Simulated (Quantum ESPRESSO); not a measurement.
The system is CrN.

```xyz
2
Lattice="2.8962 0.0000 0.0000 -1.4481 2.5082 0.0000 0.0000 0.0000 2.8266" Properties=species:S:1:pos:R:3 pbc="T T T"
Cr    0.0000    0.0000    0.0000
N     1.4481    0.8361    1.4133
```

The cell comes from a database or a generator and needn't be the stable form of this composition.

Alike in all runs: program Quantum ESPRESSO 7.5; functional PBEsol; potentials or basis GBRV 1.5 PBEsol; cutoff 612 eV; density cutoff 4898 eV; k mesh 7 × 7 × 7; occupations gaussian, width 0.05 eV; hubbard terms Cr d U = 3 eV.

The same cell was started in several ways:

```csv
start,free energy over the lowest (meV/atom),net moment (μB),site or absolute moments (μB),gap
"collinear spin, zero start; state nm spin; fixed moment 0; occupations atomic",680.6,0.00,absolute 0.00,-
"collinear spin, ferromagnetic start of up to 3 μB; state fm; occupations atomic",0.0,3.00,Cr +2.92; N -0.45,none (metal or under the smearing width)
no spin polarisation; state nm; occupations atomic,680.5,-,-,none (metal or under the smearing width)
```

Allowing spin polarisation gains 681 meV/atom. Runs with fixed or held moments lie higher by the price of the constraint. A still lower state may exist.

Caveats: the cell is far from rest, so the order of the states can change on relaxing; a cell with one magnetic atom can't hold antiferromagnetic order, which such compounds often take (some runs); U without spin polarisation on a metal has little footing (some runs); the total moment is fixed, so each spin has its own Fermi level (some runs).

Timing: 3 timed runs behind this (PBEsol+U single point; inputs of 2 atoms) took 9.3 to 21 s of wall time each, on 2 MPI ranks of Intel Xeon at 2.7 GHz. Launch command of the longest: `OMP_NUM_THREADS=1 mpirun -n 2 pw.x -nk 2 -in pw.in > pw.out`. The hosts were shared with other jobs, which can slow a run.
